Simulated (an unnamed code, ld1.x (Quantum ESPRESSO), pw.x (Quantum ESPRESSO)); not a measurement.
**Equation-of-state test of one ultrasoft potential (Mg)**

- Element: Mg
- Generator: ld1.x (Quantum ESPRESSO) 7.5
- Type: ultrasoft
- Functional: LDA (PW92)
- Relativity: scalar-relativistic
- Frozen core: [Ne]
- Valence charge: 2
- Reference configuration: 3s1.75 3p0 (charge +0.25)
- Partial waves: 3s (bound): rcut 2.15, rcutus 2.35 bohr; 3s channel at -0.05 Ry: rcut 2.15, rcutus 2.35 bohr; 3p (bound, empty): rcut 1.95, rcutus 3.32 bohr; 3p channel at 2.05 Ry: rcut 1.95, rcutus 3.32 bohr
- Local potential: all-electron potential smoothed inside 2.15 bohr (lloc = -2)
- Core correction: none
- Augmentation charge: built from norm-conserving waves at rcut, not smoothed further

Atomic tests: cutoffs needed: 6 Ry and 6 Ry (the cutoffs (Ry, on a coarse ladder) from which the occupation-weighted sum of valence levels, in a spherical-Bessel basis at the reference potential, stays within 10 and 1 mRy of its value at 400 Ry); ghost test: no extra level below or beside the all-electron valence levels (s, p, d, f tested) (spherical-Bessel basis up to 400 Ry, 20 bohr box); largest excitation error: +102 meV (all-electron minus pseudo) for 3s0 3p1, out of 6 test configurations.

Crystal test: fcc Mg in pw.x 7.5, no spin, 13³ k-points, Fermi–Dirac smearing 0.01 Ry, cutoffs 40/600 Ry. The reference is all-electron LAPW (unnamed code) with the same functional, mesh and smearing; V0 and B0 come from Birch–Murnaghan fits to the pressures at five volumes. Errors are pseudo minus all-electron; Δ is the rms difference of the E(V) curves that follow from these fits, minima aligned, over ±6 % about the mean V0. Mesh and smearing are coarse, so the numbers serve the comparison and aren't converged zero-temperature values; the lattice is a test structure that the element need not adopt.

All-electron: a0 = 4.436 Å (V0 = 21.83 Å³/atom), B0 = 38.5 GPa.

Problem. How far does the potential miss the all-electron equation of state?

Solution. mean pressure error (GPa): +0.15; a0 (Å): 4.442; a0 error (%): +0.14; B0 error (%): -2.9; Δ (meV/atom): 0.7. The largest radius (3.32 bohr) exceeds half the bond length (2.97 bohr), so the spheres overlap, which is one possible source of error among others.

```tsv
V (Å³/atom)	P all-electron (GPa)	P pseudo (GPa)
20.779	2.10	2.22
21.326	0.94	1.08
21.873	-0.08	0.08
22.420	-0.97	-0.81
22.967	-1.77	-1.59
```

Problem. At the middle volume, how do free energy and pressure move when the wave cutoff is lowered (ecutrho held at 600 Ry)?

Solution.

```csv
cutoff (Ry),shift of F (meV/atom),shift of P (GPa)
18,+0.2,+0.00
24,+0.1,-0.00
32,+0.0,+0.00
```

The run at the middle volume (84 k-points, 5 iterations) took about 6.4 s on one core of a shared host (Intel(R) Xeon(R) Platinum 8488C, 96 threads, 744 GiB, load 75).
